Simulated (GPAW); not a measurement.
Crystal: TiO.

```
Ti O
1.0
     3.00943    0.00000    0.00000
    -1.50472    2.60625    0.00000
     0.00000    0.00000    2.93706
Ti O
1 1
Direct
  0.00000 0.00000 0.00000
  0.66667 0.33333 0.50000
```

The cell comes from a database or a generator and needn't be the stable form of this composition.

Base run:

* Program: GPAW 26.7.0
* Functional: SCAN
* Potentials or basis: GPAW PAW data sets (gpaw-data 1.2.1)
* Cutoff: 800 eV
* Basis: pw
* k mesh: 10 × 10 × 9
* Occupations: fermi-dirac, width 0.05 eV
* Spin: no spin polarisation

Its results: band gap on the k mesh none (metal or under the smearing width); pressure -30.9 GPa.

Task: The run is repeated on the same cell with these changes: functional from SCAN to r2SCAN. What comes out?

Result: Band gap on the k mesh none (metal or under the smearing width); pressure -30.4 GPa.

Caveats: the pressure on the cell as given is tens of GPa; the PAW data sets were made with another functional, which shifts forces and pressure a little; semilocal functionals often make such compounds metallic where correlation or magnetic order opens a gap, which also shifts bond lengths.

Wall times with 2 atoms in the input: r2SCAN single point, 65 s; SCAN single point, 68 s. They ran on one thread of Arm Neoverse V1. Each time covers all that its run computed. The hosts were shared with other jobs.
